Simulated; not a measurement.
Below is a relaxed structure of DyZn. The cell was found from a structure generator's guess, not taken from experiment.

Level of theory: DFT PBE, scalar-relativistic, plane waves, PAW, and for the lanthanide a 4f-in-core norm-conserving potential. Cutoff 630 eV, Γ-centred mesh, Gaussian smearing, no spin polarisation.

```
CELL_PARAMETERS angstrom
1.80520 1.04224 4.41840
-1.80520 1.04224 4.41840
0.00000 -2.08447 4.41840
ATOMIC_POSITIONS crystal
Dy 0.50000 0.50000 0.50000
Zn 0.00000 0.00000 0.00000
```

Formation energies are uncorrected and refer to the elements' standard structures at the same level.

Question: Find its symmetry and describe it.

Answer: R-3m (No. 166), the CuPt (L1_1) type. Conventional cell: a = 3.610 Å, c = 13.255 Å. Dy has 6 Zn at 3.04 Å and 6 Dy at 3.61 Å; Zn has 6 Dy at 3.04 Å and 6 Zn at 3.61 Å.

Question: How far does it lie from the elements in energy?

Answer: −0.14 eV/atom.

Question: Is it a metal?

Answer: Yes, bands cross the Fermi level on the 12×12×12 mesh.

Question: From what recipe could a structure generator have reached it?

Answer: One such recipe: species swapped into a database cell of InHg (R-3m, No. 166). Other recipes can lead to the same cell.

The last run used a 12×12×12 mesh for its 2-atom cell and Gaussian smearing of 0.10 eV. A structure relaxed within its symmetry needn't be a true minimum. Another cell of the same search, in Pm-3m, lies 217 meV/atom lower, so this cell isn't the stable form at this level.

The lanthanide is trivalent by construction, without f bands, f moments or other valences. The reference runs of the other elements, and any phases without the lanthanide, used 420 eV, which shifts energies against them by under 10 meV/atom. The lanthanide's reference is the lowest of its hcp, dhcp and fcc cells.

Run times: 3 of the runs behind this (PBE cell relaxation; inputs of 2 atoms) took 28 to 60 s of wall time each, on one thread of Arm Neoverse V1. Launch command: `dft run input.yaml --threads 1 --pin off --max-ram 2816MiB --backend cpu --events-out ev --progress --plain --runs-dir out`. The hosts were shared with other jobs. The program was a development build.
